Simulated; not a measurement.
The calculation used an electronic-structure code, DFT PBE, scalar-relativistic, plane waves, PAW. All cells share a 420 eV cutoff and Γ-centred k meshes spaced at most about 0.3 Å⁻¹ (about 0.25 or finer for metals, 2π included). No spin polarisation.

These are static total energies at zero pressure.

Question: Order these relaxed structures of Sn2Te3Se by energy, lowest first, with the energy over the lowest of them.
A.

```
CELL_PARAMETERS angstrom
2.86795 1.65581 6.15477
-2.86795 1.65581 6.15477
0.00000 -3.31163 6.15477
ATOMIC_POSITIONS crystal
Sn 0.65771 0.65771 0.65771
Sn 0.34229 0.34229 0.34229
Te 0.00000 0.00000 0.00000
Te 0.83085 0.83085 0.83085
Te 0.16915 0.16915 0.16915
Se 0.50000 0.50000 0.50000
```

B.

```
CELL_PARAMETERS angstrom
5.66511 0.00000 0.00000
-2.83255 4.90613 0.00000
0.00000 0.00000 6.33090
ATOMIC_POSITIONS crystal
Sn 0.33333 0.66667 0.50000
Sn 0.66667 0.33333 0.50000
Te 0.33333 0.66667 0.00000
Te 0.66667 0.33333 0.00000
Te 0.00000 0.00000 0.50000
Se 0.00000 0.00000 0.00000
```

Answer: A (0 meV/atom), B (17 meV/atom). Forms: A R-3m; B P6/mmm. Counting Se or Te atoms around Sn (for each partner element, those within 1.25 times its shortest distance or 1.15 times the sum of covalent radii, where it is the nearest in units of that sum or under 1.3): A has Sn 5; B has Sn 5. Both come from invented guesses. The lowest form computed isn't among them: it has space group P-3m1 (No. 164), 30.3 Å³/atom and lies 160 meV/atom below the best shown. Even the lowest of the cells shown lies +0.09 eV/atom against the elements.

The k mesh leaves some 4 meV/atom of noise in the energy of each metallic cell. These runs have no spin–orbit coupling, which can matter for Te. Cells relaxed within their symmetry can be saddle points. Some types were kept out of the candidates beforehand, so the set may lack a known form.
